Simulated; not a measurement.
Level of theory: DFT, PBEsol, scalar-relativistic, no spin polarisation; plane waves to 420 eV with PAW datasets, 8×8×8 k-mesh, Gaussian smearing of 0.05 eV; PAW files: the program's generated set soft_2.

A crystal of composition XS, relaxed at this level of theory, gives this pattern between 10° and 80°.

Cu Kα1 powder pattern (kinematic, no thermal factors).
| 2θ (°) | relative intensity |
| --- | --- |
| 24.74 | 100 |
| 28.64 | 1 |
| 40.95 | 68 |
| 48.43 | 41 |
| 59.30 | 10 |
| 65.24 | 15 |
| 74.58 | 20 |
| 79.97 | 11 |

Q: Which lattice and cell does the pattern come from?

A: Cubic, space group F-43m (No. 216), a = 6.229 Å, b = 6.229 Å, c = 6.229 Å, α = 90.00°, β = 90.00°, γ = 90.00°. The line positions fix the lattice at most, not the space group, and lines under 1 % of the strongest aren't listed; this is the group of the computed cell.

The calculation on XS, where X is one element, gave:

| Quantity | Value |
| --- | --- |
| Band gap | 3.59 eV |
| Smallest direct gap | 3.73 eV |
| Formation energy from the elements (0 K, uncorrected) | -1.89 eV/atom |
| Bulk modulus (Birch–Murnaghan) | 41 GPa |
| Pressure derivative B0′ | 4.0 |
| Shear modulus (Hill) | 6.5 GPa |
| Young's modulus | 18.4 GPa |
| Poisson's ratio | 0.43 |
| Elastically stable | yes |

Sites: X on 4a, S on 4d.

Q: Which element is X?
A. K
B. Ca
C. Ti
D. Sc

A: B. X is Ca, so the compound is CaS.

The start was a prototype's sites filled with these elements. The Crystallography Open Database lists the compound in space group Fm-3m (rock salt), so this is a trial structure.

Semilocal functionals underestimate band gaps, commonly by a third or more.

Wall-clock times with 2 atoms in the input, where recorded: PBEsol single point (5 runs), 0.95 to 5.7 s each; PBEsol elastic-constant run, 25 s. They ran on 4 threads (processor not recorded). Launch command: `dft run input.yaml --threads 4 --pin off --max-ram 4096MiB --backend cpu --events-out ev --progress --plain --runs-dir out`. The times give a sense of scale, and aren't a controlled comparison. The program was a development build.
